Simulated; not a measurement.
# HfTe2: the cost of one run

Method: DFT PBE, scalar-relativistic, plane waves, PAW.

2 further runs of the same task are left out: 1 that didn't finish, 1 set aside as unsound or not needed.

### Step 1. The structure to begin with

Symmetry: P-3m1, No. 164, trigonal system. Conventional cell: a = 3.992 Å, b = 3.992 Å, c = 7.032 Å, α = 90.00°, β = 90.00°, γ = 120.00°. Hf (site symmetry -3m) has 6 Te at 2.89 Å as nearest neighbours. Around Te (site symmetry 3m) lie 3 Hf at 2.89 Å.

As a file:

```
Hf Te
1.0
     3.99240    0.00000    0.00000
    -1.99620    3.45752    0.00000
     0.00000    0.00000    7.03236
Hf Te
1 2
Direct
  0.00000 0.00000 0.00000
  0.33333 0.66667 0.24730
  0.66667 0.33333 0.75270
```

The structure comes from the Materials Project (structure only).

### Step 6. Plan of the scan

The energy is mapped over volume and the cell's shape.

- volume per atom: 5 values from 28.91 to 36.80 Å³
- c/a of the conventional cell: 5 values from 1.509 to 2.171

Nothing else is relaxed (fractional coordinates fixed). Energies count from the relaxed crystal. Points are written as (first, second).

(The set-up runs are not shown.)

### Step 7. Point (36.80 Å³, 1.810)

Contents of input.yaml:

```yaml
crystal:
  lattice:
    - [4.1294929516, 0.0, 0.0]
    - [-2.0647464758, 3.5762458008, 0.0]
    - [0.0, 0.0, 7.4747689841]
  atoms:
    - { symbol: Hf, position: [0.0, 0.0, 0.0] }
    - { symbol: Te, position: [0.3333333333, 0.6666666667, 0.2462400774] }
    - { symbol: Te, position: [0.6666666667, 0.3333333333, 0.7537599226] }
basis:
  ecutwfc: 420
kpoints:
  mp_grid: { grid: [12, 12, 6] }
hamiltonian:
  xc: pbe
  pseudopotentials: { kind: paw, paw: { folder: soft_1 } }
scf:
  occupations: { method: gaussian, width: 0.15 }
output:
  forces: true
  stress: true
  eigenvalues: true
  write_density: true
  write_potential: true
  elf: true
  volumetric_format: npy
```

The run is started by

```console
> dft run input.yaml --threads 1 --pin off --max-ram 2048MiB --backend cpu --events-out ev --progress --plain --runs-dir out
```

Q: Estimate wall time and peak memory on 1 thread of Arm Neoverse N1, shared host.

About 55 s, with a peak of 0.52 GiB.
